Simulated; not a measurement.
All numbers below come from DFT PBE, scalar-relativistic, plane waves, PAW. All cells share a 420 eV cutoff and Γ-centred k meshes spaced at most about 0.3 Å⁻¹ (about 0.25 or finer for metals, 2π included). No spin polarisation.

These are static total energies at zero pressure.

**Question.** Order these relaxed structures of B3P by energy, lowest first, with the energy over the lowest of them.
1.

```
CELL_PARAMETERS angstrom
1.96284 -2.45702 0.00000
1.96284 2.45702 0.00000
-1.00847 0.00000 3.75731
ATOMIC_POSITIONS crystal
B 0.22211 0.77789 0.50000
B 0.74865 0.67083 0.68799
B 0.32917 0.25135 0.31201
P 0.75526 0.24474 0.00000
```

2.

```
CELL_PARAMETERS angstrom
4.25627 -1.68131 0.00000
4.25627 1.68131 0.00000
-2.07757 0.00000 5.50555
ATOMIC_POSITIONS crystal
B 0.82580 0.75735 0.82629
B 0.75735 0.82580 0.32629
B 0.61496 0.75683 0.03751
B 0.75683 0.61496 0.53751
B 0.45668 0.70499 0.72620
B 0.70499 0.45668 0.22620
P 0.81848 0.06474 0.66015
P 0.06474 0.81848 0.16015
```

3.

```
CELL_PARAMETERS angstrom
2.86966 0.00000 0.00000
-1.43483 2.48519 0.00000
0.00000 0.00000 4.88537
ATOMIC_POSITIONS crystal
B 0.66667 0.33333 0.16312
B 0.66667 0.33333 0.83688
B 0.00000 0.00000 0.00000
P 0.00000 0.00000 0.50000
```

**Answer.** 1 (0 meV/atom), 2 (234 meV/atom), 3 (581 meV/atom). Forms: cell 1 C2; cell 2 Cc; cell 3 P-6m2. Counting B atoms around P (those within 1.25 times the shortest such distance or 1.15 times the sum of covalent radii; a plus sign parts nearer from farther groups; the shortest distance is added where it is long for a bond): cell 1 has P 4+2; cell 2 has P 5; cell 3 has P 8 from 2.3 Å. Cell 1 holds B–B nets (shortest 1.75 Å); cell 2 holds B–B chains (shortest 1.62 Å); cell 3 holds B–B nets (shortest 1.59 Å). Origin: cell 1 and cell 3, invented; cell 2, invented, then shaken at random and relaxed again. Even the lowest of the cells shown lies +0.12 eV/atom against the elements.

Cells relaxed within their symmetry can be saddle points. Some structure types and database cells were kept out of the candidates from the start, so a known form may be missing.
